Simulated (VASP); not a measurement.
Input of a VASP 6.6.1 run:

The input POSCAR:

```
Sn2Pt
1.0
   -6.6887168700      3.3057661400      3.3074471500
    3.3683792600      0.0343177800      3.3211710200
    3.3805377000      3.3559663400      0.0221593400
Pt Sn
2 4
Direct
    0.9905920000      0.0265260000      0.0164480000
    0.4963380000      0.5004500000      0.4965630000
    0.1173770000      0.3965430000      0.3528940000
    0.6182550000      0.8915170000      0.8666490000
    0.3667640000      0.1664220000      0.0824270000
    0.8733360000      0.6244720000      0.6426440000
```

The input INCAR.step1:

```
SYSTEM = Sn2Pt
PREC = Accurate
ENCUT = 520
ISMEAR = -1
SIGMA = 0.1
LREAL = .False.
LASPH = .True.
NELM = 100
NBANDS = 47
GGA = PE
ALGO = Normal
EDIFF = 1E-4
LWAVE = .True.
LCHARG = .False.
```

Contents of INCAR.step2:

```
SYSTEM = Sn2Pt
PREC = Accurate
ENCUT = 520
EDIFF = 1E-6
ISMEAR = -1
SIGMA = 0.1
LREAL = .False.
LASPH = .True.
NELM = 100
ALGO = Normal
ISIF = 2
LWAVE = .False.
LCHARG = .False.
METAGGA = R2SCAN
LMIXTAU = .True.
NBANDS = 47
ISTART = 1
```

KPOINTS

```
Automatic mesh
0
Gamma
  3 5 5
  0.5 0.5 0
```

Potentials or basis: VASP PAW PBE potentials, release 64 (Pt, Sn_d).

Launch:

```bash
$ cat potpaw_PBE.64/Pt/POTCAR potpaw_PBE.64/Sn_d/POTCAR > POTCAR
$ cp INCAR.step1 INCAR
$ mpirun -np 1 vasp_std > vasp.out
$ cp INCAR.step2 INCAR
$ mpirun -np 1 vasp_std > vasp.out
```

Q: Predict the band gap on the k mesh.

A: None (metal or under the smearing width).

Q: What does it give for the pressure?

A: -6.5 GPa.

Q: What does it give for the largest force?

A: 0.728 eV/Å.

Forces on the atoms (eV/Å):
```
Pt  -0.591 -0.112 -0.328
Pt   0.000 -0.353  0.338
Sn   0.260  0.438  0.115
Sn  -0.137  0.091 -0.196
Sn   0.126  0.465 -0.293
Sn   0.343 -0.529  0.364
```

Caveat: the PAW data sets were made with another functional, which shifts forces and pressure a little. Spin-orbit coupling is left out, which matters for the levels of Pt.

Time and hardware: the r2SCAN single point behind this (6 atoms in its input) took 8.5 min of wall time on one MPI rank of Intel Xeon Platinum 8488C (Sapphire Rapids). The host was shared with other jobs.
